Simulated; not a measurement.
Computed with DFT PBE, scalar-relativistic, plane waves, PAW. All cells share a 420 eV cutoff and Γ-centred k meshes spaced at most about 0.3 Å⁻¹ (2π included). No spin polarisation.

Each guess is relaxed in cell and atoms at zero pressure, on a coarse mesh first where it starts far from rest and then on a converged one. The steps can't lower the symmetry of the start, but it can rise. Energies are static (0 K, no zero-point motion).

Two unrelaxed guesses for Al₃GaO₆:

A.

```cif
data_structure
_symmetry_space_group_name_H-M 'Cm'
_symmetry_Int_Tables_number 8
_cell_length_a 12.8021
_cell_length_b 3.1770
_cell_length_c 6.0645
_cell_angle_alpha 90.000
_cell_angle_beta 103.764
_cell_angle_gamma 90.000
_cell_volume 239.58
loop_
_atom_site_label
_atom_site_type_symbol
_atom_site_symmetry_multiplicity
_atom_site_Wyckoff_symbol
_atom_site_fract_x
_atom_site_fract_y
_atom_site_fract_z
_atom_site_occupancy
Al1 Al 2 a 0.84116 0.50000 0.68527 1
Al2 Al 2 a 0.90953 0.00000 0.20521 1
Al3 Al 2 a 0.59047 0.50000 0.79479 1
Ga1 Ga 2 a 0.65884 0.00000 0.31473 1
O1 O 2 a 0.50353 0.00000 0.74334 1
O2 O 2 a 0.99647 0.50000 0.25666 1
O3 O 2 a 0.82663 0.00000 0.43677 1
O4 O 2 a 0.67337 0.50000 0.56323 1
O5 O 2 a 0.66450 0.50000 0.10915 1
O6 O 2 a 0.83550 0.00000 0.89085 1
```

B.

```cif
data_structure
_symmetry_space_group_name_H-M 'P1'
_symmetry_Int_Tables_number 1
_cell_length_a 3.3834
_cell_length_b 4.1250
_cell_length_c 8.5829
_cell_angle_alpha 90.000
_cell_angle_beta 90.000
_cell_angle_gamma 90.000
_cell_volume 119.79
loop_
_atom_site_label
_atom_site_type_symbol
_atom_site_symmetry_multiplicity
_atom_site_Wyckoff_symbol
_atom_site_fract_x
_atom_site_fract_y
_atom_site_fract_z
_atom_site_occupancy
Al1 Al 1 a 0.96930 0.71980 0.28620 1
Al2 Al 1 a 0.02180 0.55150 0.53800 1
Al3 Al 1 a 0.52270 0.40660 0.12740 1
Ga1 Ga 1 a 0.51450 0.79090 0.93480 1
O1 O 1 a 0.53440 0.79930 0.40990 1
O2 O 1 a 0.39110 0.72440 0.07000 1
O3 O 1 a 0.51750 0.22090 0.60130 1
O4 O 1 a 0.01210 0.75820 0.75070 1
O5 O 1 a 0.44020 0.21330 0.92150 1
O6 O 1 a 0.00780 0.17180 0.24850 1
```

Task: Do they relax into the same structure? If not, which is lower?

Result: No. A ends lower, by 25 meV/atom. A: Cm at 12.0 Å³/atom → Cm at 10.0 Å³/atom; B: P1 at 12.0 Å³/atom → Pm at 13.2 Å³/atom. Counting O atoms around Al and Ga (those within 1.25 times the shortest such distance or 1.15 times the sum of covalent radii; a slash parts the counts of unlike sites), the end of A has Al 4/6, Ga 6 and the end of B has Al 4/5, Ga 5. End of A. Conventional cell: a = 12.095 Å, b = 2.983 Å, c = 5.720 Å, β = 103.7°. Al on its first site is surrounded by 6 O at 1.90–2.04 Å; around Ga lie 6 O at 1.95–2.08 Å; around O on its first site lie 2 Al at 1.78 Å and 1 Al at 1.91 Å; 7 more sites not described. End of B. Conventional cell: a = 5.265 Å, b = 2.884 Å, c = 8.707 Å, β = 92.8°. Al on its first site has 4 O at 1.74–1.79 Å; Ga has 5 O at 1.91–1.99 Å; around O on its first site lie 3 Al at 1.79–1.81 Å; 7 more sites not described.

Shaken at random and relaxed again, the end of A came back. Shaken at random and relaxed again, the end of B came back. Neither end is the lowest form computed: that has Al and Ga ordered on corundum sites, space group R3 (No. 146) and lies 7 meV/atom below the better end. Some structure types and database cells were kept out of the candidates from the start, so a known form may be missing.
